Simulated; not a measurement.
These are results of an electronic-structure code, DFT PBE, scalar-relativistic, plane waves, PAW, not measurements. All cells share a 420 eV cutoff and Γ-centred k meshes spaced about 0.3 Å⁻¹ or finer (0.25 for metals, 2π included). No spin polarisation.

These are static total energies at zero pressure.

Two forms of Mg3ZrN2 were relaxed alike.

A.

```yaml
crystal:
  lattice:
    - [3.21324, 0.00000, 0.00000]
    - [-1.60662, 2.78275, 0.00000]
    - [0.00000, 0.00000, 10.31445]
  atoms:
    - { symbol: Mg, position: [0.66667, 0.33333, 0.24472] }
    - { symbol: Mg, position: [0.33333, 0.66667, 0.75528] }
    - { symbol: Mg, position: [0.00000, 0.00000, 0.50000] }
    - { symbol: Zr, position: [0.00000, 0.00000, 0.00000] }
    - { symbol: N, position: [0.33333, 0.66667, 0.12513] }
    - { symbol: N, position: [0.66667, 0.33333, 0.87487] }
```

B.

```yaml
crystal:
  lattice:
    - [3.18269, 0.00000, 0.00000]
    - [-1.59134, 2.75629, 0.00000]
    - [0.00000, 0.00000, 10.49573]
  atoms:
    - { symbol: Mg, position: [0.33333, 0.66667, 0.75968] }
    - { symbol: Mg, position: [0.33333, 0.66667, 0.24032] }
    - { symbol: Mg, position: [0.00000, 0.00000, 0.50000] }
    - { symbol: Zr, position: [0.00000, 0.00000, 0.00000] }
    - { symbol: N, position: [0.66667, 0.33333, 0.86889] }
    - { symbol: N, position: [0.66667, 0.33333, 0.13111] }
```

Task: Which would you expect to be lower, and how large is the difference?

Result: A is lower, by 70 meV/atom. A has space group P-3m1 (No. 164), 15.4 Å³/atom and no gap on its mesh; B has space group P-6m2 (No. 187), 15.3 Å³/atom and no gap. In A, around Mg on a site of symmetry 3m lie 3 N at 2.23 Å, 3 Zr at 3.13 Å and 9 Mg at 3.21–3.22 Å; around Zr lie 6 N at 2.26 Å, 6 Mg at 3.13 Å and 6 Zr at 3.21 Å; N has 3 Mg at 2.23 Å and 3 Zr at 2.26 Å; 1 more site not described. In B, around Mg on a site of symmetry 3m lie 3 N at 2.17 Å, 3 Zr at 3.12 Å and 9 Mg at 3.18–3.29 Å; Zr has 6 N at 2.30 Å, 6 Mg at 3.12 Å and 6 Zr at 3.18 Å; N is surrounded by 3 Mg at 2.17 Å and 3 Zr at 2.30 Å; 1 more site not described. Both come from trial cells of a structure search.

A magnetic state wasn't ruled out in cells without spin, among them P-6m2. Trial moments fell under 0.15 μB along the way in P-3m1; another start might hold them. With atoms moved at random, A and B came back.

Wall times, where recorded: PBE single point (2 runs, 6 atoms), 13 to 20 s each on one thread; PBE cell relaxation (2 runs, 6 atoms), 87 s to 2.3 min each on one thread; PBE phonon run, 14 min on 3 threads. They ran on Intel Xeon Platinum 8259CL (Skylake/Cascade Lake). Launch command of the longest: `dft run input.yaml --threads 3 --pin off --max-ram 7680MiB --backend cpu --events-out ev --progress --plain --runs-dir out`. The times give a sense of scale, and aren't a controlled comparison. The hosts were shared, so the times are rough. The program was a development build.
